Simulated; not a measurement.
**Eigenvalues along a path: CdTe (FeSe-type layer)**

```
CELL_PARAMETERS angstrom
4.64010 0.00000 0.00000
0.00000 4.64010 0.00000
0.00000 0.00000 19.49480
ATOMIC_POSITIONS crystal
Cd 0.00000 0.00000 0.50000
Cd 0.50000 0.50000 0.50000
Te 0.00000 0.50000 0.58963
Te 0.50000 0.00000 0.41037
```

The layer was relaxed from a prototype, whose stability wasn't tested.

Level of theory: DFT with r²SCAN, non-relativistic, in the program; a Γ-centred 8×8×1 k mesh, Fermi–Dirac smearing of 0.05 eV, no spin polarisation. LAPW: all electrons, basis error target 1 meV/atom.

This run: no relativity.

Path points, in fractions of the reciprocal vectors: Γ (0.000, 0.000, 0.000), X (0.000, 0.500, 0.000), M (0.500, 0.500, 0.000). Levels in eV from the valence-band top; bands 27 to 51, counted from the lowest band of the run. The gap is 2.40 eV.

```
# k(1/Å) point b27 b28 b29 b30 b31 b32 b33 b34 b35 b36 b37 b38 b39 b40 b41 b42 b43 b44 b45 b46 b47 b48 b49 b50 b51
0.000 Γ -10.34 -10.15 -9.55 -9.33 -9.33 -9.25 -9.02 -9.02 -8.90 -8.89 -8.65 -8.22 -2.98 -1.62 -1.62 -0.46 0.00 0.00 2.40 3.18 3.35 4.99 5.44 5.44 5.99
0.169 - -10.32 -10.15 -9.53 -9.32 -9.29 -9.20 -9.06 -9.03 -8.91 -8.91 -8.69 -8.15 -3.00 -2.11 -1.52 -0.44 -0.33 -0.02 2.69 3.42 3.78 5.16 5.27 5.46 6.09
0.339 - -10.27 -10.14 -9.45 -9.28 -9.23 -9.13 -9.07 -9.02 -8.94 -8.93 -8.81 -8.05 -3.13 -2.95 -1.25 -0.85 -0.50 -0.08 2.93 3.69 4.53 5.49 5.61 5.75 6.31
0.508 - -10.21 -10.15 -9.33 -9.22 -9.16 -9.15 -9.12 -9.05 -9.00 -8.97 -8.63 -8.05 -3.53 -3.41 -1.04 -0.89 -0.68 -0.24 3.09 3.63 4.73 5.54 5.68 6.10 6.38
0.677 X -10.17 -10.17 -9.21 -9.21 -9.13 -9.13 -9.12 -9.12 -9.06 -9.06 -8.27 -8.27 -3.65 -3.65 -0.92 -0.92 -0.52 -0.52 3.35 3.35 5.18 5.18 5.69 5.69 6.84
0.846 - -10.17 -10.17 -9.24 -9.24 -9.16 -9.16 -9.09 -9.09 -9.01 -9.01 -8.24 -8.24 -3.59 -3.59 -0.99 -0.99 -0.91 -0.91 3.72 3.72 4.85 4.85 5.75 5.75 7.25
1.016 - -10.18 -10.18 -9.30 -9.30 -9.17 -9.17 -9.02 -9.02 -8.95 -8.95 -8.13 -8.13 -3.48 -3.48 -1.64 -1.64 -1.13 -1.13 4.03 4.03 4.27 4.27 6.81 6.81 7.37
1.185 - -10.20 -10.20 -9.36 -9.36 -9.15 -9.15 -8.98 -8.98 -8.91 -8.91 -8.01 -8.01 -3.47 -3.47 -1.97 -1.97 -1.43 -1.43 3.80 3.80 4.12 4.12 7.31 7.31 8.49
1.354 M -10.20 -10.20 -9.37 -9.37 -9.14 -9.14 -8.96 -8.96 -8.90 -8.90 -7.95 -7.95 -3.52 -3.52 -1.84 -1.84 -1.75 -1.75 3.77 3.77 3.99 3.99 7.75 7.75 7.89
1.593 - -10.20 -10.19 -9.39 -9.28 -9.20 -9.12 -9.01 -8.97 -8.97 -8.88 -8.22 -7.92 -3.39 -3.35 -2.28 -1.62 -1.49 -1.13 3.80 4.01 4.04 4.33 6.82 7.85 8.07
1.833 - -10.23 -10.16 -9.44 -9.23 -9.17 -9.12 -9.07 -9.00 -8.99 -8.84 -8.75 -7.94 -3.16 -2.84 -2.33 -1.05 -0.94 -0.61 4.01 4.39 4.44 4.68 5.84 6.36 6.82
2.072 - -10.30 -10.15 -9.51 -9.28 -9.27 -9.14 -9.12 -9.01 -8.93 -8.92 -8.73 -8.10 -3.02 -2.09 -1.94 -0.42 -0.36 -0.34 3.15 3.70 4.03 4.99 5.47 5.55 6.13
2.312 Γ -10.34 -10.15 -9.55 -9.33 -9.33 -9.25 -9.02 -9.02 -8.90 -8.89 -8.65 -8.22 -2.98 -1.62 -1.62 -0.46 0.00 0.00 2.40 3.18 3.35 4.99 5.44 5.44 5.99
```

The run behind this (4 atoms in its input) took 2 min of wall time on 2 threads of Arm Neoverse V2, with a peak memory of 0.88 GiB. The command was `dft run input.yaml --threads 2 --pin off --max-ram 5120MiB --backend cpu --events-out ev --progress --plain --runs-dir out`. The host was shared with other jobs. The program was a development build.
